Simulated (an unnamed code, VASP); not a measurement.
Two plane-wave programs on TiTe

Contents of INCAR:

```
PREC = Accurate
ENCUT = 600
EDIFF = 1E-6
ISMEAR = -1
SIGMA = 0.05
LREAL = False
LASPH = True
NELM = 60
ALGO = Normal
ISIF = 3
LWAVE = False
LCHARG = False
GGA = CA
IBRION = 2
NSW = 40
EDIFFG = -0.02
```

The input KPOINTS:

```
regular mesh
0
Gamma
  8 8 8
```

The input POSCAR:

```
TiTe
1.0
    0.0000000000      3.0500668100      3.0500668100
    3.0500668100      0.0000000000      3.0500668100
    3.0500668100      3.0500668100      0.0000000000
Ti Te
1 1
Direct
    0.5000000000      0.5000000000      0.5000000000
    0.0000000000      0.0000000000      0.0000000000
```

input.yaml

```yaml
crystal:
  lattice:
    - [0.0, 3.05006681, 3.05006681]
    - [3.05006681, 0.0, 3.05006681]
    - [3.05006681, 3.05006681, 0.0]
  atoms:
    - { symbol: Ti, position: [0.5, 0.5, 0.5] }
    - { symbol: Te, position: [0.0, 0.0, 0.0] }
hamiltonian:
  xc: lda
  pseudopotentials: { kind: paw }
kpoints:
  mp_grid: { grid: [8, 8, 8] }
scf:
  occupations: { method: fermi_dirac, width: 0.05 }
output:
  forces: true
  stress: true
  eigenvalues: true
relax:
  f_tol: 0.01
  max_steps: 40
  cell: { stress_tol: 0.05 }
```

The cell comes from a database or a generator and needn't be the stable form of this composition.

Alike in both runs: task relaxation of cell and atoms; functional LDA; k mesh 8 × 8 × 8; occupations fermi-dirac, width 0.05 eV; no spin polarisation.

```csv
,VASP,unnamed code
version,VASP 6.6.1,unnamed code
potentials or method,"VASP PAW LDA potentials, release 64 (Ti_sv, Te)",unnamed-code PAW
plane-wave cutoff (eV),600,420
valence electrons in the cell,18,28
```

|  | VASP | unnamed code | unnamed code less VASP |
| --- | --- | --- | --- |
| gap on the k mesh at the Fermi level, each at its own relaxed structure (eV) | none | none | - |
| relaxed volume (Å³/atom) | 21.00 | 20.94 | -0.060 |
| relaxed cell length with the largest relative difference (Å) | 3.902 | 3.898 | -0.0037 |
| energy change over the relaxation (meV/atom) | -443 | -449 | -5.7 |

A gap of «none» marks a metal or a gap that the smearing closes. The two sets of potentials don't hold the same shells in valence.

Caveats: the volume moved by over 15 %; the bands computed are all filled at some k points, so no gap is given (VASP); the plane-wave basis is chosen anew once the cell has moved, so the energies of steps on either side of that aren't comparable (unnamed code); the PAW data sets come from PBE, with cores solved anew for the run's functional, which leaves a small shift of forces and pressure (unnamed code). The runs have no spin-orbit coupling, so splittings on Te are missing.

How long it took:

- unnamed code: 6.4 s of wall time on 2 threads of an AMD EPYC 7R43 (Zen 3), started by `dft run input.yaml --threads 2 --pin off --max-ram 5632MiB --backend cpu --events-out ev --progress --plain --runs-dir out`.

Each time is that of a single run on a shared host, so it is rough. The unnamed code's time covers its whole relaxation, of 6 steps. The unnamed code was a development build.
